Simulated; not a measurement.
# CN on Nb(110), hollow start, 2x2 cell: work function, bands and core levels, part 3 of 5

What would XPS and UPS show for CN on Nb(110), hollow start, 2x2 cell?

DFT, PBE, plane-wave PAW, default files, scalar-relativistic.

So far, work function, upper face (eV): step 2 (the clean face) 4.48; step 3 (relaxation) 5.08.

### Step 4. Bands by layer (continued)

A(k,E), total over k along the path and E. Zero: Fermi level.

Ten even steps from '_' (0.02 eV⁻¹) to '@' (6.79 eV⁻¹), each cell a mean:
```
::::__::..::::--++++--::..::....::..::::--==------....::--::
..::....--::::::++==::......::__::--::::::--::....::..::::..
..::....--====++++++--......::__..======**::....--====::::::
--::==::--++**%%@@==::::::--::--::--******==----==::::------
..::==##**++++**%%--........--++****++++##@@++==::::--==--..
__..==##**==--======--::......++##++==----++**--::--++++::..
::==**++--------::------::::==**==--------==++++====++----::
%%##==--------..__::....--##**----------....==****++++++**##
........__________--::....::......________..----++****==--::
--------..______::==++--::::----::________::--++****++==----
----::::::____..----======----::--::____..--------..__------
====--::::::..--::..==##**==++--::--....--::..__________--==
....::..::::--::....__..--....::....----::....____________..
______....::::....______________....::::....________________
______..::........______________............________________
________........__________________::....::__________________
__________..::..____________________::::____________________
______....____........________......____................____
____________..________________________..____________________
____________________________________________________________
____________________________________________________________
____________________________________________________________
```
Columns: k along the path (Å⁻¹) from 0 to 5.89 (not evenly spaced); rows upwards: E (eV) from -7.7 to 1.61.

A(k,E), top over k along the path and E. Zero: Fermi level.

Ten even steps from '_' (0.01 eV⁻¹) to '@' (1.23 eV⁻¹), each cell a mean:
```
==--..::::----++++##==--::--....::::----**%%==--==--::--==--
::--::--==----==%%++------::--..::==------====----==--==--::
..------====--****##==--..::--....==--==**==::::++++++----::
----++====++++##@@====--::--::==--==++++****==++**======----
::--++%%##******@@++--::::::--++##**++**##@@**++--==++++--::
..::==++++====++++**--::::::::++++++======++##++::==**++--::
--==++====++++==--==--::::--==++==++++++++++####******++==::
**++========--::::--::..::============--::--++****====++====
....::::........::--==::..::::::::::......::==--==++====--::
++++++==::......--====++====++++==::......==--==++++==--**++
--------==::..::------==++**++====--....----::::::....::--**
::::::..::==--==::__::==------::..--======..__________..::--
..______..::--..______..::..........----..________________..
__________........____......________......________________..
....::------::--==----::....::----------------::::::::::....
........::::--::..__..............::::::::..____________....
..................::..::::::........................::::::::
----==++++----==****++======++****++----==++++++****++++====
::....__..--==::..____..::::..____..--==::______________..::
____________________________________________________________
____________________________________________________________
____________________________________________________________
```
Columns: k along the path (Å⁻¹) from 0 to 5.89 (not evenly spaced); rows upwards: E (eV) from -7.7 to 1.61.

A(k,E), middle over k along the path and E. Zero: Fermi level.

Ten even steps from '0' (0.00 eV⁻¹) to '9' (2.14 eV⁻¹), each cell a mean:
```
110112235422110011222321210221
010132224411111013222211111211
111135564521122014557211111112
433137899222243323887433210244
134765457311113576446943222431
114653233542212575323563245621
247532123234324752113455445332
985333310211387433331134666778
211100000321121110000144689532
323310002563222320000247898522
222220013464322232001345521442
675222123269767423113221000156
213122321202421322332120000002
000212212000000121221100000000
000120001000000011000100000000
000011020000000002002000000000
000002210000000000221000000000
000000000000000000000000000000
000000000000000000000000000000
000000000000000000000000000000
000000000000000000000000000000
000000000000000000000000000000
```
Columns: k along the path (Å⁻¹) from 0 to 5.89 (not evenly spaced); rows upwards: E (eV) from -7.7 to 1.61.

A(k,E), bottom over k along the path and E. Zero: Fermi level.

Values in eV⁻¹, 12 rows by 16 columns, each cell a mean:
```
0.67 0.47 0.70 0.68 1.80 1.24 0.56 0.61 0.58 0.68 0.68 1.32 1.05 0.63 0.64 0.75
0.71 0.49 1.20 1.63 2.16 1.34 0.48 0.80 0.44 1.33 1.66 0.82 0.69 1.34 1.29 0.79
0.53 1.74 2.05 1.96 2.29 0.58 0.56 0.61 1.98 2.04 2.04 2.57 1.44 0.90 1.25 0.56
1.07 1.84 1.37 1.04 0.82 0.87 0.70 1.19 1.83 1.25 1.05 1.38 1.83 1.37 1.54 0.96
1.23 0.50 0.37 0.41 0.28 0.83 0.61 1.14 0.40 0.41 0.37 0.45 1.38 2.02 1.75 1.45
1.08 0.98 0.46 0.09 0.74 1.58 1.24 1.07 0.97 0.30 0.12 0.77 1.22 0.99 0.85 1.10
1.01 0.85 0.83 0.86 0.78 0.73 1.54 0.99 0.77 0.88 0.89 0.69 0.18 0.07 0.11 0.83
0.07 0.24 0.51 0.58 0.39 0.06 0.10 0.07 0.33 0.51 0.55 0.35 0.03 0.03 0.03 0.06
0.02 0.03 0.41 0.55 0.21 0.02 0.03 0.02 0.05 0.49 0.53 0.14 0.02 0.02 0.01 0.02
0.01 0.01 0.06 0.21 0.03 0.01 0.01 0.01 0.02 0.09 0.19 0.02 0.01 0.01 0.01 0.01
0.01 0.01 0.02 0.03 0.01 0.01 0.01 0.01 0.01 0.02 0.03 0.01 0.01 0.01 0.01 0.01
0.01 0.01 0.01 0.01 0.01 0.01 0.01 0.01 0.01 0.01 0.01 0.01 0.01 0.01 0.01 0.01
```
Columns: k along the path (Å⁻¹) from 0 to 5.89 (not evenly spaced); rows upwards: E (eV) from -7.7 to 1.61.

Peaks of A(k,E) at the labelled points: for each region the eleven nearest the zero at most, each over 6 % of that point's highest, less those above the energy where the solved bands run out; weight and spread sum the levels within three half widths or 0.3 eV, so near peaks share levels. Peaks of the spectral function, the first 40 of 171 rows:

```tsv
point	weight on	E (eV)	A (1/eV)	weight near the peak	rms spread of levels (eV)
(½,0)	total	-2.56	4.115	1.846	0.098
(½,0)	total	-2.2	1.243	0.378	0.138
(½,0)	total	-1.58	8.071	3.457	0.079
(½,0)	total	-0.96	1.368	0.427	0.157
(½,0)	total	0.16	3.476	1.851	0.143
(½,0)	total	0.38	2.429	1.577	0.13
(½,0)	total	0.92	0.923	0.247	0.086
(½,0)	total	1.48	2.386	1.286	0.116
(½,0)	total	1.62	2.438	1.57	0.144
(½,0)	top	-2.54	1.309	0.534	0.089
(½,0)	top	-1.46	1.206	0.579	0.116
(½,0)	top	-0.96	0.402	0.15	0.169
(½,0)	top	-0.56	0.222	0.057	0.082
(½,0)	top	-0.18	0.302	0.129	0.115
(½,0)	top	0.16	0.657	0.321	0.139
(½,0)	top	0.9	0.342	0.11	0.087
(½,0)	top	1.48	0.884	0.358	0.109
(½,0)	middle	-2.54	1.081	0.428	0.087
(½,0)	middle	-2.2	0.455	0.149	0.139
(½,0)	middle	-1.58	3.061	1.233	0.078
(½,0)	middle	-0.96	0.572	0.188	0.149
(½,0)	middle	0.16	1.371	0.761	0.143
(½,0)	middle	0.38	1.011	0.644	0.126
(½,0)	middle	0.94	0.248	0.06	0.093
(½,0)	middle	1.48	0.52	0.275	0.121
(½,0)	bottom	-3.38	2.465	0.874	0.055
(½,0)	bottom	-2.66	1.845	0.899	0.108
(½,0)	bottom	-1.58	4.033	1.687	0.072
(½,0)	bottom	0.16	1.446	0.768	0.144
(½,0)	bottom	0.4	1.061	0.671	0.129
(½,0)	bottom	0.94	0.336	0.078	0.077
Γ	total	-2.18	0.544	0.124	0.12
Γ	total	-1.56	3.244	1.065	0.061
Γ	total	-1.22	3.226	1.078	0.11
Γ	total	-0.66	3.246	2.116	0.163
Γ	total	-0.38	4.448	2.576	0.172
Γ	total	-0.2	3.664	2.397	0.173
Γ	total	0.04	4.683	2.662	0.158
Γ	total	0.16	4.591	2.585	0.147
Γ	total	0.66	3.829	2.073	0.189
```

The DOS has structure finer than the step of the table below, so its rows give means over 1 eV, whole bins alone (the curve runs from -30.0 to 1.32 eV). Peaks (eV: height): total -5.7: 9.03, -2.6: 23.6, -1.5: 31.2, -0.4: 27.8; Nb 4d -2.5: 19.4, -1.5: 29.6; Nb 5s -3.3: 4.61, -0.4: 2.83; N 2p -18.5: 0.653, -8.1: 1.30, -5.7: 3.91, -4.7: 1.96; Nb 5p* -5.8: 0.207, -2.5: 0.456, 0.1: 1.06, 0.9: 1.02.

* holds the states left over by the projection beside any projected weight of its own. Table of DOS by E, zero at the Fermi level; means over each step; 7 of 9 lines; values in states/eV/cell:

```tsv
E (eV)	total	Nb 4d	Nb 5s	N 2p	Nb 5p*	C 2p	C 2s
-29	0.0571	1.4e-4	4.8e-5	0	0	3.7e-6	0
-28	0	0	0	0	0	0	0
-27	0	0	0	0	0	0	0
-26	0	0	0	0	0	0	0
-25	0	0	0	0	0	0	0
-24	0	0	0	0	0	0	0
-23	0	0	0	0	0	0	0
-22	0	0	0	0	0	0	0
-21	0	0	0	0	0	0	0
-20	0	0	0	0	0	0	0
-19	0.730	0.0348	0.0253	0.0668	0.0152	0.107	0.158
-18	1.27	0.0607	0.0439	0.116	0.0265	0.186	0.276
-17	0	0	0	0	0	0	0
-16	0	0	0	0	0	0	0
-15	0	0	0	0	0	0	0
-14	0	0	0	0	0	0	0
-13	0	0	0	0	0	0	0
-12	0	0	0	0	0	0	0
-11	0	0	0	0	0	0	0
-10	0	0	0	0	0	0	0
-9	3.3e-4	5.8e-5	1.8e-5	5.9e-5	5.3e-6	4.0e-5	9.2e-5
-8	2.00	0.337	0.107	0.363	0.0334	0.237	0.556
-7	1.4e-4	0	3.4e-5	5.1e-5	2.3e-6	3.2e-5	0
-6	3.83	0.529	0.374	1.62	0.0851	1.22	0.00349
-5	2.75	0.305	1.04	0.678	0.0536	0.469	0.0780
-4	3.29	0.896	1.95	0.163	0.0956	0.118	0.0357
-3	17.4	13.2	3.70	0.153	0.320	0.0687	0.0243
-2	19.0	16.8	1.33	0.238	0.374	0.130	0.0278
-1	26.1	23.8	1.17	0.245	0.597	0.201	0.0305
0	21.4	17.9	2.15	0.228	0.938	0.215	0.0274
```

Simulated valence spectra by photon energy, shown to 13 eV, since a deeper line would dwarf them at some energies; the 100 % can be that line's tail at the edge; this run's widths, added to any smearing of the DOS itself: Gaussian 0.15 eV, Lorentzian 0.2 eV plus 0.08 an eV of depth. The intensity by binding energy, zero at the Fermi level; values in % of the maximum within 13 eV:

```tsv
binding energy (eV)	21.2 eV	40.8 eV	900 eV	1486.7 eV	5414.7 eV
-1.0	3.11	3.41	3.18	3.27	3.93
-0.5	6.58	7.03	6.65	6.77	7.70
0.0	46.2	48.6	46.3	46.8	51.2
0.5	89.7	91.8	90.5	91.6	99.1
1.0	93.6	96.4	93.1	93.2	89.8
1.5	94.7	94.9	94.5	94.5	88.0
2.0	65.8	69.6	65.3	65.6	69.0
2.5	69.6	73.0	70.6	71.9	86.9
3.0	50.2	51.4	52.4	54.4	77.9
3.5	26.5	29.0	28.0	30.0	54.0
4.0	11.7	17.7	11.0	12.4	30.1
4.5	13.9	30.2	8.25	9.13	23.0
5.0	11.8	26.6	5.73	6.35	16.5
5.5	17.9	41.8	5.13	5.38	11.6
6.0	17.3	41.1	4.52	4.65	9.19
6.5	5.91	14.5	2.38	2.52	4.99
7.0	2.58	8.04	1.99	2.11	3.95
7.5	-	10.0	2.95	3.05	5.25
8.0	-	18.7	5.58	5.63	9.09
8.5	-	10.9	3.38	3.48	5.84
9.0	-	4.46	1.56	1.69	3.17
9.5	-	2.49	1.01	1.15	2.38
10.0	-	1.69	0.793	0.939	2.09
10.5	-	1.28	0.685	0.838	1.97
11.0	-	1.04	0.625	0.787	1.93
11.5	-	0.895	0.592	0.762	1.94
12.0	-	0.800	0.576	0.755	1.97
12.5	-	0.742	0.573	0.761	2.03
```

Maxima picked by a test of local sharpness, so broad peaks and shoulders can be missing; peaks within 0.45 eV of a curve's cut are left out. Valence peaks, by row:

```tsv
photon energy (eV)	binding energy (eV)	height (% of the maximum within 13 eV)	main shell	its share (%)
21.2	5.75	21.97	N 2p	46.52
21.2	4.65	14.8	N 2p	38.7
21.2	2.4	70.78	Nb 4d	95.92
21.2	1.35	100	Nb 4d	96.94
40.8	18.45	8.881	N 2s	38.25
40.8	8.05	19.04	N 2p	33.57
40.8	5.75	51.8	N 2p	59.14
40.8	4.65	33.42	N 2p	51.29
40.8	2.35	74.76	Nb 4d	88.93
40.8	1.3	100	Nb 4d	91.82
900	8.05	5.692	N 2s	32.25
900	5.7	5.478	Nb 4d	70.55
900	2.4	71.37	Nb 4d	95.68
900	1.35	100	Nb 4d	98.53
900	0.5	90.59	Nb 4d	96.84
1487	18.5	4.419	N 2s	52.39
1487	8.05	5.744	N 2s	32.4
1487	2.4	72.46	Nb 4d	93.13
1487	1.35	100	Nb 4d	97.78
1487	0.5	91.76	Nb 4d	94.99
5415	18.5	9.122	N 2s	41.76
5415	8.05	9.253	N 2s	33.08
5415	2.55	87.38	Nb 4d	62.12
5415	1.35	92.79	Nb 4d	87.49
5415	0.45	100	Nb 4d	72.42
```

From the Fermi level. The planar mean, electrostatic potential by z:

z (Å), planar mean, electrostatic potential (eV) and a bar from the least value:
```
      0.0        4.7 ##############################
      0.5        4.6 ##############################
      1.0        4.5 #############################
      1.5        4.5 #############################
      2.0        4.5 #############################
      2.5        4.5 #############################
      3.0        4.5 #############################
      3.5        4.5 #############################
      4.0        4.5 #############################
      4.5        4.5 #############################
      5.0        4.3 #############################
      5.5        3.8 #############################
      6.0        2.4 ###########################
      6.5       -1.6 #######################
      7.0      -13.4 #########
      7.5      -21.5 
      8.0      -12.9 ##########
      8.5       -1.9 ######################
      9.0       -4.2 ####################
      9.5      -17.0 #####
     10.0      -20.4 #
     10.5       -8.4 ###############
     11.0       -1.3 #######################
     11.5       -8.0 ###############
     12.0      -20.1 ##
     12.5      -17.2 #####
     13.0       -4.4 ###################
     13.5       -2.2 ######################
     14.0      -13.2 #########
     14.5      -21.5 
     15.0      -13.4 #########
     15.5       -3.6 ####################
     16.0       -1.7 ######################
     16.5        1.6 ##########################
     17.0        4.4 #############################
     17.5        4.9 ##############################
     18.0        5.0 ##############################
     18.5        5.1 ##############################
     19.0        5.1 ##############################
     19.5        5.1 ##############################
     20.0        5.1 ##############################
     20.5        5.1 ##############################
     21.0        5.1 ##############################
     21.5        5.1 ##############################
     22.0        5.1 ##############################
     22.5        5.1 ##############################
     23.0        5.0 ##############################
     23.5        4.9 ##############################
     24.0        4.8 ##############################
```

The intensity has structure finer than the step of the table below, so its rows give means over 2 eV, whole bins alone (the curve runs from -30.0 to 1.43 eV). Peaks (eV: height): N K -5.8: 99.6; N K, E along x -8.1: 45.5, -5.8: 88.8; N K, E along y -5.7: 132; N K, E along z -4.8: 80.2, -2.1: 28.7; C K -5.7: 99.6, -0.7: 23.5.

Shapes are the site's partial DOS without matrix elements, which overweights lines from ligand s bands. Table of intensity by emission energy less the core level's binding energy, zero at the Fermi level; means over each step; 7 of 9 lines; values in % of the unpolarised maximum:

```tsv
emission energy less the core level's binding energy (eV)	N K	N K, E along x	N K, E along y	N K, E along z	C K	C K, E along x	C K, E along y
-28	0.0984	0.148	0.0716	0.0756	0.154	0.274	0.101
-26	0.134	0.212	0.0914	0.0982	0.206	0.385	0.134
-24	0.210	0.349	0.132	0.149	0.344	0.676	0.214
-22	0.435	0.770	0.241	0.295	0.784	1.63	0.458
-20	1.94	3.65	0.915	1.26	3.90	8.50	2.14
-18	4.20	7.97	1.93	2.71	8.65	19.0	4.71
-16	0.989	1.74	0.558	0.666	1.75	3.60	1.03
-14	0.606	0.931	0.457	0.430	0.780	1.29	0.552
-12	0.856	1.28	0.709	0.582	0.863	1.11	0.681
-10	2.70	4.84	1.93	1.31	2.39	3.02	1.56
-8	16.3	32.1	10.5	6.32	14.3	18.7	7.81
-6	66.6	61.8	80.3	57.8	65.2	33.1	80.3
-4	33.9	35.2	23.9	42.8	30.5	52.8	24.2
-2	20.0	11.4	23.0	25.4	16.0	15.0	21.3
0	11.6	5.60	13.4	15.7	12.7	9.49	15.8
```

The spectra weight each projected shell by its atomic cross section (Dirac–Hartree–Slater) and angular factor, for linear light with the analyser at 0° from the polarisation. Broadening, on top of any smearing of the DOS itself: a Gaussian of 0.15 eV and a Lorentzian of 0.2 eV plus 0.08 times the binding energy (full widths), Fermi edge at 20 K. Each atom is damped by exp[−depth/(λ cos θ)], θ = 45° from the normal, λ from the universal curve. Curves are cut 10 eV under the photon energy, above any shell that the free atom's threshold puts out of reach, or at the lower edge of the window: 7.1 eV at 21.2 eV, 30 eV at 40.8 eV, 30 eV at 900 eV, 30 eV at 1486.7 eV and 30 eV at 5414.7 eV. A star in tables and legends marks shells that hold the states left over by the projection (0.8 % of the filled ones), a stand-in for orbitals that the files don't project on. Dipole terms alone, which is rough above 3 keV; no background, satellites or final-state effects.

Share of each shell in the spectrum's area (%), by photon energy:

```tsv
shell	21.2 eV	40.8 eV	900 eV	1486.7 eV	5414.7 eV
N 2s	0.0	3.3	2.3	2.0	1.7
N 2p	7.2	17.5	0.3	0.1	0.0
C 2s	0.1	2.9	1.1	0.9	0.7
C 2p	5.0	8.6	0.1	0.0	0.0
Nb 5s	0.1	0.3	2.6	3.8	12.5
Nb 4p	0.0	7.1	27.1	37.0	61.6
Nb 4d	87.4	60.3	66.4	55.9	23.2
```

The window's lower edge cuts through Nb 4p, so the shares at energies that reach it are artefacts of the cut.

Regions along c: top from 13.9 to 20.2 Å, middle from 10.4 to 13.9 Å, bottom from 3.5 to 10.4 Å.

The largest force component on a free atom is 0.040 eV/Å, a little over the usual target of 0.03 eV/Å. At the Fermi level the DOS is 21.31 states/eV a cell, and on the broadened curves Nb 4d holds 84 % of the total there.

Run time: 3.6 min on 8 threads of Arm Neoverse V1, shared host (SCF, states at listed k-points and DOS, PBE, Nb16CN, 18 atoms, k-mesh 8×8×1, cutoff 420 eV).

[end of part 3 of 5]

[Logs are printed without paths, hosts, clocks, repeated set-up lines and the standing remarks that a program may print on its own settings, such as how far it seeks lower states.]

[Hosts, paths, dates, database ids (printed as entryN), source tags and the programs' standing remarks are cut or masked in the printed files.]

[Maps of the electrostatic potential energy from the program leave out the sawtooth potential of an applied field or a dipole correction, so their vacuum need not be flat; work functions include it.]
